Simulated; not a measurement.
Two states of MnGePd

```
Ge Pd Mn
1.0
     6.67996    0.00000    0.00000
     0.01260   -3.58459    0.00000
     0.00000    0.00000   21.37615
Ge Pd Mn
3 3 3
Direct
  0.54787 0.03396 0.49075
  0.05008 0.05004 0.57867
  0.06531 0.49293 0.39764
  0.66472 0.05875 0.60236
  0.80451 0.01244 0.40093
  0.19110 0.02308 0.47269
  0.87168 0.51754 0.51233
  0.46646 0.51468 0.40001
  0.35216 0.53162 0.56094
```

Single point with r2SCAN, dipole correction along c. Cutoff 500 eV, PAW datasets, 3×5×1 Γ-centred k mesh, methfessel-paxton filling (width 0.0484 eV).

State A: Mn7 down, Mn8 up, Mn9 down (collinear spin). State B: Mn7 up, Mn8 up, Mn9 up (collinear spin).

**Question.** Compare the two self-consistent states.

**Answer.** State B is lower by 26.2 meV an atom at zero smearing.

```csv
state,free energy (meV/atom),largest moment in a small sphere (μB),net moment (μB/cell),gap on mesh (eV),pressure (GPa),largest force (eV/Å)
A,26.1,4.28,3.28,metal,-1.4,1.26
B,0.0,4.19,11.53,metal,-1.6,1.28
```

Origin: a slab in vacuum, so it need not be a known compound. Caveats: the exchange-correlation potential is rough where the density is thin; the k mesh is coarse if the cell is a metal; stress is the mean over slab and vacuum.

Run times: of two timed runs behind this (inputs of 9 atoms), the shorter needed 3.7 min of wall time and the longer 4.2 min, on 2 threads (processor not recorded). The program was a development build.
